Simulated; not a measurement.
Molecular dynamics on a 1×1×1 supercell (4 atoms) of ZnCdSe₂ (ordering on zincblende), relaxed with r2SCAN. Forces come from PBE in a PAW code: a Langevin thermostat at fixed volume, 1000 K, steps of 2 fs. Computed, non-magnetic; the trajectory is short and the cell small, so nothing here is a converged average. The structure comes from a prototype and may be hypothetical.

```yaml
crystal:
  lattice:
    - [2.0794383414, 1.2005642862, 6.8631760779]
    - [-2.0794383414, 1.2005642862, 6.8631760779]
    - [0.0, -2.4011285723, 6.8631760779]
  atoms:
    - { symbol: Zn, position: [1.00040616, 0.00040616, 0.00040616] }
    - { symbol: Cd, position: [0.4981709035, 0.4981709035, 0.4981709035] }
    - { symbol: Se, position: [0.369750401, 0.369750401, 0.369750401] }
    - { symbol: Se, position: [0.8816725355, 0.8816725355, 0.8816725355] }
kpoints:
  mp_grid: { grid: [4, 4, 4] }
hamiltonian:
  xc: pbe
scf:
  occupations: { method: fermi_dirac, width: 0.086 }
md:
  ensemble: nvt_langevin
  temperature: 1000
  timestep: 2.0
  n_steps: 20
  initial_velocities: maxwell_boltzmann
  seed: 2581
```

Run as `dft run input.yaml --threads 4 --pin off --max-ram 3686MiB --backend cpu --events-out ev --progress --plain --runs-dir out`. It took 59 s on 4 threads of Arm Neoverse V1, on a shared host; peak host memory 0.52 GiB.

Q: How do temperature and energy develop?

A: The temperature starts at 750 K, is lowest at step 15 (270 K, 30 fs) and ends at 847 K. The atoms start on their lattice sites with kinetic energy alone, so much of it first passes into potential energy. The first value is 3/4 of the setting, since velocities are drawn without the motion of the centre of mass and T is counted over all atoms. By the last step the atoms have moved 0.10 Å in the root mean square, the drift of the whole cell taken out, 0.15 Å at most.

| step | t (fs) | T (K) | free energy F from step 0 (meV/atom) | kinetic energy (meV/atom) | largest force (eV/Å) |
| --- | --- | --- | --- | --- | --- |
| 0 | 0 | 750 | 0.0 | 96.9 | 0.04 |
| 1 | 2 | 665 | 0.3 | 86.0 | 0.13 |
| 2 | 4 | 725 | 1.3 | 93.8 | 0.27 |
| 3 | 6 | 604 | 3.0 | 78.1 | 0.40 |
| 4 | 8 | 485 | 5.2 | 62.6 | 0.52 |
| 5 | 10 | 496 | 7.9 | 64.1 | 0.64 |
| 6 | 12 | 446 | 11.0 | 57.6 | 0.75 |
| 7 | 14 | 451 | 14.6 | 58.3 | 0.86 |
| 8 | 16 | 459 | 18.5 | 59.3 | 0.96 |
| 9 | 18 | 405 | 22.2 | 52.4 | 1.04 |
| 10 | 20 | 436 | 26.0 | 56.3 | 1.11 |
| 11 | 22 | 378 | 30.1 | 48.9 | 1.18 |
| 12 | 24 | 362 | 33.5 | 46.8 | 1.23 |
| 13 | 26 | 362 | 36.2 | 46.8 | 1.26 |
| 14 | 28 | 303 | 38.2 | 39.2 | 1.28 |
| 15 | 30 | 270 | 39.4 | 34.9 | 1.29 |
| 16 | 32 | 322 | 39.9 | 41.7 | 1.30 |
| 17 | 34 | 340 | 40.4 | 43.9 | 1.30 |
| 18 | 36 | 589 | 40.5 | 76.2 | 1.30 |
| 19 | 38 | 678 | 40.0 | 87.7 | 1.29 |
| 20 | 40 | 847 | 39.0 | 109.5 | 1.29 |

Positions (Å) and forces (eV/Å) at step 20:
```
Zn   2.051   1.178   6.918     0.125   0.311  -0.353
Cd  -0.045  -0.015  10.290    -0.339  -0.384   0.030
Se   0.000   0.076   7.717    -0.192  -0.383  -0.811
Se  -0.102  -0.068  18.052     0.406   0.457   1.134
```
